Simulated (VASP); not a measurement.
The system is AgO.

```xyz
2
Lattice="3.1083 0.0000 0.0000 0.0000 3.1083 0.0000 0.0000 0.0000 3.1083" Properties=species:S:1:pos:R:3 pbc="T T T"
Ag    0.0000    0.0000    0.0000
O     1.5541    1.5541    1.5541
```

The cell was built by a generator and needn't be a form met in nature.

| Item | Value |
| --- | --- |
| Program | VASP 6.6.1 |
| Task | relaxation of cell and atoms |
| Functional | PBE |
| Dispersion | D4 |
| Potentials or basis | VASP PAW PBE potentials, release 64 (Ag, O) |
| Cutoff | 600 eV |
| k mesh | 6 × 6 × 6 |
| Occupations | fermi-dirac, width 0.1 eV |
| Spin | no spin polarisation |

At the start: pressure -18.2 GPa; volume 15.02 Å³/atom.

Task: How do energy, volume and symmetry change on relaxing?

Result: Over 3 steps the energy falls by 249.9 meV/atom and the volume is 11.66 Å³/atom (-22.4 %); space group Pm-3m (No. 221, to 0.05 Å).

The path:
| step | energy change (eV) | largest force (eV/Å) | pressure (GPa) | volume (Å³) |
| --- | --- | --- | --- | --- |
| 1 | 0.0000 | 0.0000 | -18.24 | 30.03 |
| 2 | -0.4996 | 0.0000 | 0.72 | 23.20 |
| 3 | -0.4998 | 0.0000 | -0.01 | 23.31 |

Final structure:
```yaml
crystal:
  lattice:
    - [2.85674, 0.00000, 0.00000]
    - [0.00000, 2.85674, 0.00000]
    - [0.00000, 0.00000, 2.85674]
  atoms:
    - { symbol: Ag, position: [0.00000, 0.00000, 0.00000] }
    - { symbol: O, position: [0.50000, 0.50000, 0.50000] }
```

Caveat: the volume moved by over 15 % at a fixed basis, so the end points are rough; an odd number of electrons without spin polarisation forces a metal; a magnetic or distorted state may lie lower; pairwise dispersion overbinds metals, which lowers pressure and volume.

Run time: the PBE+D4 cell relaxation behind this (2 atoms in its input) needed 17 s of wall time on one MPI rank of Intel Xeon Platinum 8559C (Emerald Rapids). Command: `mpirun -np 1 vasp_std > vasp.out`. The host was shared with other jobs.
